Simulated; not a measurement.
Input

```yaml
crystal:
  lattice:
    - [2.5516719577, 0.0, 0.0]
    - [-1.2758359789, 2.2098127375, 0.0]
    - [0.0, 0.0, 8.2792118924]
  atoms:
    - { symbol: Co, position: [0.0, 0.0, 0.0], spin: 1.748 }
    - { symbol: Co, position: [0.0, 0.0, 0.5], spin: 1.748 }
    - { symbol: Co, position: [0.3333333333, 0.6666666667, 0.25], spin: 1.764 }
    - { symbol: Co, position: [0.6666666667, 0.3333333333, 0.75], spin: 1.764 }
hamiltonian:
  xc: rpbe
  pseudopotentials:
    kind: paw
    paw:
      Co: "pseudopotentials/Co.paw"
basis:
  ecutwfc: 420
  fft_grid_basis: typed
kpoints:
  mp_grid: { grid: [16, 16, 5], shift: [0, 0, 0] }
magnetization:
  spin_polarized: true
scf:
  occupations: { method: fermi_dirac, width: 0.05 }
  lower_state_search: "off"
output:
  stress: true
```

Terminal output

```
Engine: dft, aarch64-unknown-linux-gnu
Pseudopotentials: kind: paw
Pseudopotential: Co, paw, valence charge 17, recommended cutoff 420 eV (normal) 
Functional definition: RPBE
  parameter kappa = 0.804
  parameter beta = 0.06672455060314922
  exchange = rpbe_x(kappa = kappa, mu = beta*pi^2/3)
  correlation = pbe_c(beta = beta)
Crystal: 4 atoms, lattice volume = 46.684 Å³
Basis set: ecut = 420 eV, 921 PW (Γ)
Bands: 46, of which v1, the nominal top of the filled ones, is band 34 counted from 1 (33 counted from 0)
Symmetry: 24 space group operations
Space group: P63/mmc (ITA 194), of the structure as read, at distance tolerance 3.6e-5 Å
Magnetic group: BNS 194.263 (UNI 1493), of the structure as read, at distance tolerance 3.6e-5 Å
k-points: 90 of 1280
Non-local potential: Co, projectors of the file, l = 0: 3, l = 1: 2, l = 2: 3, l = 3: 1
PAW form: soft (Blöchl's): semilocal exchange-correlation on the pseudo side does not see the compensation charge
PAW frozen core: Co, regenerated for the run's functional, and the local potential with it (the file was generated under x = pbe(κ = 0.804, μ = 0.2195149727645171), c = pbe(β = 0.06672455060314922))
PAW one-centre angular grid: Co, 590 points (default); XC on 64 Gauss nodes
Initial density: superposition of atomic densities (chi_scale 0.1, normalization cell)
Starting moments: Σ|m| = 7.024 μB on 4 of 4 sites
Initial wavefunctions: pseudopotential atomic-orbital guess
Functional: x = rpbe, c = pbe(β = 0.06672455060314922)
iter 1 solved again at ethr=2.44e-4 eV; its pass at ethr=3.10e-3 eV (dr2=1.66e-1 eV) is discarded
SCF iter   1: F=—  HF=-20523.714256 eV  |F-HF|=—  |Δ(HF+E_count)|=         —  Δρ=4.76e-2 (↑2.25e-2 ↓4.76e-2)  dr2=1.67e-1  dr2_m=5.11e-1  M=6.610 μB ∫|m|=6.767 μB  β_m=1.00  ethr=2.44e-4  ⟨swp⟩=1.9  Hψ=37374  notcnv=0
spin=Collinear: Kerker preconditioning applied to the charge; magnetization (m = ρ↑ − ρ↓) channel mixes plain (no charge-response kernel on spin).
SCF iter   2: F=—  HF=-20523.803532 eV  |F-HF|=—  |Δ(HF+E_count)|=   8.93e-2  Δρ=1.89e-2 (↑5.95e-3 ↓1.89e-2)  dr2=7.42e-2  dr2_m=5.39e-2  M=6.569 μB ∫|m|=7.083 μB  β_m=1.00  ethr=2.44e-4  ⟨swp⟩=3.0  Hψ=16271  notcnv=0
SCF iter   3: F=—  HF=-20523.886942 eV  |F-HF|=—  |Δ(HF+E_count)|=   8.34e-2  Δρ=1.71e-2 (↑4.15e-3 ↓1.71e-2)  dr2=1.31e-1  dr2_m=2.71e-2  M=6.600 μB ∫|m|=7.238 μB  β_m=0.30  ethr=1.09e-4  ⟨swp⟩=2.3  Hψ=12672  notcnv=0  defer=234
SCF iter   4: F=—  HF=-20523.984402 eV  |F-HF|=—  |Δ(HF+E_count)|=   9.75e-2  Δρ=6.32e-3 (↑6.32e-3 ↓6.29e-3)  dr2=4.62e-3  dr2_m=1.47e-2  M=6.645 μB ∫|m|=7.305 μB  β_m=1.00  ethr=1.09e-4  ⟨swp⟩=2.1  Hψ=10155  notcnv=0  defer=290
SCF iter   5: F=—  HF=-20524.027701 eV  |F-HF|=—  |Δ(HF+E_count)|=   4.33e-2  Δρ=3.66e-3 (↑3.66e-3 ↓2.66e-3)  dr2=5.03e-3  dr2_m=2.77e-3  M=6.681 μB ∫|m|=7.379 μB  β_m=1.00  ethr=6.79e-6  ⟨swp⟩=2.0  Hψ=15855  notcnv=0  defer=324
SCF iter   6: F=—  HF=-20524.061851 eV  |F-HF|=—  |Δ(HF+E_count)|=   3.41e-2  Δρ=2.90e-3 (↑2.90e-3 ↓1.12e-3)  dr2=1.18e-3  dr2_m=1.65e-3  M=6.713 μB ∫|m|=7.431 μB  β_m=0.30  ethr=6.79e-6  ⟨swp⟩=1.8  Hψ=10667  notcnv=0  defer=324
Mixer restart at iter 6: flushing history
spin-set hold released at iteration 6 (site moments contracting): the magnetisation degrees of freedom join the quasi-Newton model from the next iteration; the mixer history was flushed
SCF iter   7: F=—  HF=-20524.086243 eV  |F-HF|=—  |Δ(HF+E_count)|=   2.44e-2  Δρ=3.19e-3 (↑3.19e-3 ↓2.41e-3)  dr2=9.34e-4  dr2_m=3.07e-3  M=6.739 μB ∫|m|=7.466 μB  β_m=0.65  ethr=1.74e-6  ⟨swp⟩=2.0  Hψ=13703  notcnv=0  defer=324
SCF iter   8: F=—  HF=-20524.126439 eV  |F-HF|=—  |Δ(HF+E_count)|=   4.02e-2  Δρ=2.41e-2 (↑5.55e-3 ↓2.41e-2)  dr2=3.52e-1  dr2_m=3.97e-2  M=6.824 μB ∫|m|=7.583 μB  β_m=0.35  ethr=1.37e-6  ⟨swp⟩=2.3  Hψ=16151  notcnv=0  defer=346  recentre
SCF iter   9: F=—  HF=-20524.113947 eV  |F-HF|=—  |Δ(HF+E_count)|=   1.25e-2  Δρ=4.00e-3 (↑2.40e-3 ↓4.00e-3)  dr2=3.59e-3  dr2_m=3.62e-3  M=6.817 μB ∫|m|=7.572 μB  β_m=0.59  ethr=1.37e-6  ⟨swp⟩=2.1  Hψ=16277  notcnv=0  defer=417
SCF iter  10: F=—  HF=-20524.114974 eV  |F-HF|=—  |Δ(HF+E_count)|=   1.03e-3  Δρ=1.12e-3 (↑1.12e-3 ↓9.71e-4)  dr2=8.54e-4  dr2_m=1.04e-5  M=6.845 μB ∫|m|=7.618 μB  β_m=0.47  ethr=1.37e-6  ⟨swp⟩=2.1  Hψ=14708  notcnv=0  defer=428
SCF iter  11: F=—  HF=-20524.114766 eV  |F-HF|=—  |Δ(HF+E_count)|=   2.08e-4  Δρ=2.81e-4 (↑1.54e-4 ↓2.81e-4)  dr2=2.18e-5  dr2_m=1.45e-5  M=6.848 μB ∫|m|=7.621 μB  β_m=0.48  ethr=1.26e-6  ⟨swp⟩=2.1  Hψ=11709  notcnv=0  defer=427
SCF iter  12: F=—  HF=-20524.114791 eV  |F-HF|=—  |Δ(HF+E_count)|=   2.44e-5  Δρ=1.22e-4 (↑1.22e-4 ↓1.07e-4)  dr2=5.40e-6  dr2_m=1.24e-6  M=6.847 μB ∫|m|=7.622 μB  β_m=0.74  ethr=3.21e-8  ⟨swp⟩=2.2  Hψ=11661  notcnv=0  defer=427
SCF iter  13: F=—  HF=-20524.114800 eV  |F-HF|=—  |Δ(HF+E_count)|=   9.06e-6  Δρ=7.44e-5 (↑7.44e-5 ↓6.90e-5)  dr2=3.73e-6  dr2_m=2.16e-7  M=6.847 μB ∫|m|=7.621 μB  β_m=0.78  ethr=7.94e-9  ⟨swp⟩=2.0  Hψ=13907  notcnv=0  defer=427
iter 14 met the thresholds in force, and the SCF goes on: an eigenvalue changes by 0.61 meV, over its tolerance of 0.50 meV (output.eigenvalues, Limitations)
SCF iter  14: F=-20524.114800 eV  HF=-20524.114800 eV  |F-HF|=7.84e-9  |Δ(HF+E_count)|=   9.81e-8  Δρ=1.61e-5 (↑4.68e-6 ↓1.61e-5)  dr2=6.19e-8  dr2_m=3.04e-8  M=6.847 μB ∫|m|=7.621 μB  β_m=0.89  ethr=1.47e-10  ⟨swp⟩=3.4  Hψ=30461  notcnv=0
iter 15 met the thresholds in force, and the SCF goes on: an eigenvalue changes by 0.81 meV, over its tolerance of 0.50 meV (output.eigenvalues, Limitations)
SCF iter  15: F=-20524.114799 eV  HF=-20524.114800 eV  |F-HF|=4.53e-8  |Δ(HF+E_count)|=   3.48e-8  Δρ=1.15e-5 (↑2.92e-6 ↓1.15e-5)  dr2=5.58e-8  dr2_m=1.22e-8  M=6.847 μB ∫|m|=7.621 μB  β_m=1.00  ethr=9.11e-11  ⟨swp⟩=2.0  Hψ=23280  notcnv=0
Mixer restart at iter 15: flushing history
SCF iter  16: F=-20524.114769 eV  HF=-20524.114801 eV  |F-HF|=3.19e-5  |Δ(HF+E_count)|=   1.18e-6  Δρ=2.32e-4 (↑4.80e-5 ↓2.32e-4)  dr2=3.51e-5  dr2_m=3.66e-6  M=6.847 μB ∫|m|=7.621 μB  β_m=1.00  ethr=8.20e-11  ⟨swp⟩=2.3  Hψ=14336  notcnv=0  defer=480  κ⁻¹=1.0e0(r=1)
SCF iter  17: F=-20524.114799 eV  HF=-20524.114800 eV  |F-HF|=5.32e-8  |Δ(HF+E_count)|=   1.18e-6  Δρ=1.00e-5 (↑1.91e-6 ↓1.00e-5)  dr2=6.16e-8  dr2_m=9.17e-9  M=6.847 μB ∫|m|=7.621 μB  ethr=8.20e-11  ⟨swp⟩=2.2  Hψ=27316  notcnv=0
SCF 1 converged in 17 iterations: F = -20524.114799 eV  dr2 = 6.16e-8
SCF converged after 17 iterations
an eigenvalue changed by more than its tolerance at an iteration that met the thresholds in force, so the SCF went on 2 times, its first undamped step at iteration 15: the last check found none over its tolerance
Magnetization: 6.8469 μB (37.4234 up, 30.5766 down)
Absolute magnetization: 7.6231 μB (∫|ρ↑−ρ↓|, with the PAW one-centre terms)
Spin contamination: 0.1458 ħ² per cell (⟨S²⟩ above its minimum at these occupations)
Per-site moments (μB) at R_I (Å): [(1.7907634314087832, 1.047979578792313), (1.790763431408782, 1.047979578792313), (1.8076773540443047, 1.047979578792313), (1.807677354044305, 1.047979578792313)]
Free energy (F): -20524.114799 eV
Harris-Foulkes:  -20524.114800 eV  (|F-HF|=5.32e-8)
Internal energy: -20524.082696 eV  (E = F + TS)
E sigma→0 (E₀):  -20524.098748 eV
Entropy (-TS):   -0.032104 eV (-8.026 meV/atom)
Fermi energy:    17.339894 eV
--- Per-component energies (eV) ---
  E_band       = -1071.997478
  E_kinetic    = 1805.007569
  E_local      = -11741.426596  (includes V_loc(G=0)·N_el)
  E_nonlocal   = 1815.305782
  E_hartree    = 4908.430152
  E_xc         = -633.671422
  E_vxc        = -816.120645  (∫ρ·V_xc dr)
  E_paw        = -6080.021061  (= ΣΔE_a)
  E_vpaw       = -1951.633568  (= ΣTr[D̂ρ^β])
  E_aug_tail   = 0.000373  (compensation charges beyond the density's cutoff)
  E_ewald      = -10597.522213
  E_core_change = -0.185279  (= ΣΔE_core)
  E_smearing   = -0.032104  (= −TS)
  E_closure    = 0.000000  (closes the sum)
  Σ components = -20524.114799   (vs F -20524.114799, Δ=0.00e0)
--- Stress (GPa, compression-positive) ---
       -6.888804       0.000000       0.000000
        0.000000      -6.888804       0.000000
        0.000000       0.000000      -7.093869
  P = ⅓ Tr σ = -6.9572 GPa (-69.572 kbar)
```

The RPBE equation of state behind this (4 atoms in its input) needed 22 s on 2 threads (processor not recorded). The program was a development build.
